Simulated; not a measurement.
# Gd₂SO₂ (Ce2O2S-type structure)

Level of theory: DFT, r²SCAN, scalar-relativistic, collinear spin; plane waves to 500 eV with PAW datasets, Γ-centred 8×8×4 mesh, 0.05 eV Gaussian smearing. The datasets are the program's generated set soft_2.

```xyz
5
Lattice="3.8538 0.0000 0.0000 -1.9269 3.3375 0.0000 0.0000 0.0000 6.6701" Properties=species:S:1:pos:R:3 pbc="T T T"
Gd    0.0000    2.2250    1.8787
Gd    1.9269    1.1125    4.7914
O     0.0000    2.2250    4.1938
O     1.9269    1.1125    2.4763
S     0.0000    0.0000    0.0000
```

The start was a prototype's sites filled with these elements; the Crystallography Open Database holds the compound in this structure.

Magnetic state: ferromagnetic, site spin moments Gd 6.86 μB.

Cell and atoms are those of this level's equilibrium.

The cell has space group P-3m1 (read at 0.01 Å). In it the stress is -0.02, -0.02, 0.01, 0.00, 0.00, 0.00 GPa and the largest force component 0.004 eV/Å. Each change below starts from this cell, without further relaxation. Stress is in GPa, positive in compression, in the order xx, yy, zz, yz, xz, xy; energies are counted from the cell above.

Q: What happens when atom 3 (O) is moved by 0.20 Å along y?

A: The energy changes by 192.9 meV per cell, and the force on it along the shift is -2.098 eV/Å (−F/u = 10.49 eV/Å²). Stress: -1.44, 3.98, 0.68, 0.50, 0.00, 0.00. The gap on the mesh goes from 2.97 eV to 2.95 eV.
| atom | Fx (eV/Å) | Fy | Fz |
| --- | --- | --- | --- |
| Gd1 | 0.000 | 0.177 | -0.027 |
| Gd2 | 0.000 | 1.334 | 0.263 |
| O3 | 0.000 | -2.098 | -0.188 |
| O4 | 0.000 | 0.407 | -0.081 |
| S5 | 0.000 | 0.182 | 0.034 |
In a harmonic crystal the energy would rise by −½F·u = ½ × 10.49 × 0.20² eV = 209.8 meV, close to the run's value; the rest is anharmonic or numerical.

Q: What stress follows from an engineering strain of 2 % in xy, atoms carried along?

A: 0.03, 0.03, 0.04, -0.02, -0.01, -1.41 GPa; the energy changes by 7.6 meV per cell. The gap on the mesh goes from 2.97 eV to 2.93 eV.
```
atom  Fx (eV/Å)      Fy      Fz
 Gd1     -0.050   0.003  -0.001
 Gd2      0.050  -0.003   0.001
  O3     -0.119   0.004   0.003
  O4      0.119  -0.004  -0.003
  S5      0.000   0.000   0.000
```
The change of the stress over the strain gives a clamped-atom stiffness of about 70 GPa for this component.
In a harmonic crystal the energy would rise by V(½Cε² − σ₀ε), with σ₀ the stress of the unstrained cell, = 7.5 meV, which matches.

Q: All atoms and the cell are disturbed at random:
```xyz
5
Lattice="3.7975 0.0158 0.0106 -1.8851 3.3574 -0.0355 0.0183 -0.0603 6.7261" Properties=species:S:1:pos:R:3 pbc="T T T"
Gd   -0.0145    2.3384    1.9769
Gd    1.8536    1.1583    4.5108
O     0.1848    2.0773    4.4279
O     1.7929    1.0336    2.5062
S     0.0447    0.0181   -0.0194
```
Give the energy change, the stress and the forces.

A: 2598.1 meV per cell; stress 17.76, 11.05, 10.38, 4.01, 0.63, -7.56 GPa. The gap on the mesh goes from 2.97 eV to 0.93 eV. Spin moments: Gd 6.77, -6.59 μB.
```
atom  Fx (eV/Å)      Fy      Fz
 Gd1     -0.064  -1.765  -4.018
 Gd2      4.141  -2.562   7.927
  O3     -4.623   3.192  -2.866
  O4      0.688   1.256  -2.171
  S5     -0.143  -0.122   1.128
```

Semilocal functionals without a U place occupied f levels too high and empty ones too low, so gaps that touch them come out too small. No spin–orbit coupling, a notable omission for heavy elements. The run wasn't fully tested for a lower electronic state. Site moments are of spin, integrated over atomic spheres.

The oxygen displacement mainly compresses a short Gd–O contact: the shifted atom heads towards a Gd2 neighbour, which takes up most of the reaction (1.334 eV/Å), while sulfur barely responds. This fits a stiff, largely ionic oxide layer with short-range repulsion. Under shear, inversion symmetry keeps sulfur force-free, but the opposed forces on the Gd and O pairs show that internal relaxation would lower the stiffness below 70 GPa.

The site moments fit Gd³⁺ with a half-filled 4f shell. In the randomly disturbed cell, however, they are antiparallel, so the 2598.1 meV and the fall of the gap to 0.93 ev compare different spin arrangements as well as different geometries. Exchange between such localised shells is weak, so the energy is probably almost all structural; the gap change can't be divided in this way. Nor does the flip establish antiferromagnetic order in the equilibrium crystal, for which only the ferromagnetic state was computed.

Run times: 4 timed runs behind this (inputs of 5 atoms) took 56 s to 3 min of wall time each, on 4 threads of Arm Neoverse V1. Launch command: `dft run input.yaml --threads 4 --pin off --max-ram 8192MiB --backend cpu --events-out ev --progress --plain --runs-dir out`. The hosts were shared, so the times are rough. The program was a development build.
